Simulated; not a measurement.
input.yaml

```yaml
crystal:
  lattice:
    - [3.5996230182, 0.0, 0.0]
    - [-1.7998115091, 3.1173649778, 0.0]
    - [0.0, 0.0, 11.5524372057]
  atoms:
    - { symbol: La, position: [0.0, 1.0, 0.0] }
    - { symbol: La, position: [1.0, 1.0, 0.5] }
    - { symbol: La, position: [0.3333333333, 0.6666666667, 0.75] }
    - { symbol: La, position: [0.6666666667, 0.3333333333, 0.25] }
hamiltonian:
  xc: lda
  pseudopotentials:
    kind: paw
    paw:
      La: "pseudopotentials/La.paw"
basis:
  ecutwfc: 150
  fft_grid_basis: typed
kpoints:
  mp_grid: { grid: [10, 10, 3], shift: [0, 0, 0] }
magnetization:
  spin_polarized: false
scf:
  occupations: { method: fermi_dirac, width: 0.1 }
  lower_state_search: "off"
output:
  stress: true
```

Output

```
Warning: basis.ecutwfc = 150 eV is below the records' recommended 420 eV, and the density's cutoff is lower with it unless basis.ecutrho_ratio is high enough to keep the records' density cutoff: compare with a run at a higher cutoff
Warning: the record states the generating functional pbe (its physics header spells it `PBE`), which answers neither for hamiltonian.xc's functional nor for the lda family's — results may be inconsistent (PPs are generated against a specific XC)
Engine: dft, aarch64-unknown-linux-gnu
Pseudopotentials: kind: paw
Pseudopotential: La, paw, valence charge 11, recommended cutoff 420 eV (normal) 
Functional definition: SPW92
  exchange = slater_x
  correlation = pw_c
Crystal: 4 atoms, lattice volume = 129.634 Å³
Basis set: ecut = 150 eV, 563 PW (Γ)
Bands: 27, of which v1, the nominal top of the filled ones, is band 22 counted from 1 (21 counted from 0)
Symmetry: 24 space group operations
Space group: P63/mmc (ITA 194), of the structure as read, at distance tolerance 5.1e-5 Å
k-points: 28 of 300
Non-local potential: La, projectors of the file, l = 0: 3, l = 1: 2, l = 2: 2, l = 3: 3
PAW form: soft (Blöchl's): semilocal exchange-correlation on the pseudo side does not see the compensation charge
PAW frozen core: La, regenerated for the run's functional, and the local potential with it (the file was generated under x = pbe(κ = 0.804, μ = 0.2195149727645171), c = pbe(β = 0.06672455060314922))
PAW one-centre angular grid: La, 590 points (default); XC on 64 Gauss nodes
Initial density: superposition of atomic densities (neutral atoms: chi_scale 0, normalization atom), corrected by the library's trained network
Initial wavefunctions: pseudopotential atomic-orbital guess
Functional: x = slater, c = lda
SCF iter   1: F=—  HF=-24294.358893 eV  |F-HF|=—  |Δ(HF+E_count)|=         —  Δρ=2.76e-2  dr2=3.25e-1  ethr=1.77e-3  ⟨swp⟩=4.6  Hψ=3329  notcnv=0
SCF iter   2: F=—  HF=-24294.327151 eV  |F-HF|=—  |Δ(HF+E_count)|=   3.17e-2  Δρ=1.52e-2  dr2=1.03e-1  ethr=7.38e-4  ⟨swp⟩=1.0  Hψ=980  notcnv=0
SCF iter   3: F=—  HF=-24294.311257 eV  |F-HF|=—  |Δ(HF+E_count)|=   1.59e-2  Δρ=7.49e-4  dr2=6.87e-4  ethr=2.34e-4  ⟨swp⟩=2.5  Hψ=1301  notcnv=0
SCF iter   4: F=—  HF=-24294.311137 eV  |F-HF|=—  |Δ(HF+E_count)|=   1.20e-4  Δρ=1.77e-4  dr2=5.57e-5  ethr=1.56e-6  ⟨swp⟩=2.0  Hψ=1365  notcnv=0
SCF iter   5: F=—  HF=-24294.311130 eV  |F-HF|=—  |Δ(HF+E_count)|=   6.35e-6  Δρ=3.26e-5  dr2=2.68e-6  ethr=1.27e-7  ⟨swp⟩=1.2  Hψ=761  notcnv=0
SCF iter   6: F=-24294.311130 eV  HF=-24294.311130 eV  |F-HF|=5.46e-8  |Δ(HF+E_count)|=   3.64e-7  Δρ=6.88e-6  dr2=9.51e-8  ethr=2.27e-10  ⟨swp⟩=2.6  Hψ=2467  notcnv=0
SCF 1 converged in 6 iterations: F = -24294.311130 eV  dr2 = 9.51e-8
SCF converged after 6 iterations
Free energy (F): -24294.311130 eV
Harris-Foulkes:  -24294.311130 eV  (|F-HF|=5.46e-8)
Internal energy: -24294.137922 eV  (E = F + TS)
E sigma→0 (E₀):  -24294.224526 eV
Entropy (-TS):   -0.173208 eV (-43.302 meV/atom)
Fermi energy:    12.829507 eV
--- Per-component energies (eV) ---
  E_band       = -104.067923
  E_kinetic    = 775.698404
  E_local      = -1141.773570  (includes V_loc(G=0)·N_el)
  E_nonlocal   = 396.911813
  E_hartree    = 364.644375
  E_xc         = -557.757978
  E_vxc        = -595.030576  (∫ρ·V_xc dr)
  E_paw        = -20976.507629  (= ΣΔE_a)
  E_vpaw       = -269.153725  (= ΣTr[D̂ρ^β])
  E_aug_tail   = -0.000121  (compensation charges beyond the density's cutoff)
  E_ewald      = -3156.644081
  E_core_change = 1.290865  (= ΣΔE_core)
  E_smearing   = -0.173208  (= −TS)
  E_closure    = 0.000000  (closes the sum)
  Σ components = -24294.311130   (vs F -24294.311130, Δ=0.00e0)
--- Stress (GPa, compression-positive) ---
        2.986321       0.000000      -0.000000
        0.000000       2.986321       0.000000
       -0.000000       0.000000       2.912769
  P = ⅓ Tr σ = 2.9618 GPa (29.618 kbar)
```

Launched by

```sh
dft run input.yaml --threads 2 --pin off --max-ram 5120MiB --backend cpu --events-out ev --progress --plain --runs-dir out
```

On 2 threads of Arm Neoverse V1 (shared host) this took about 0.92 s of wall time and 1.6 s of CPU time, with 0.31 GiB at the peak.
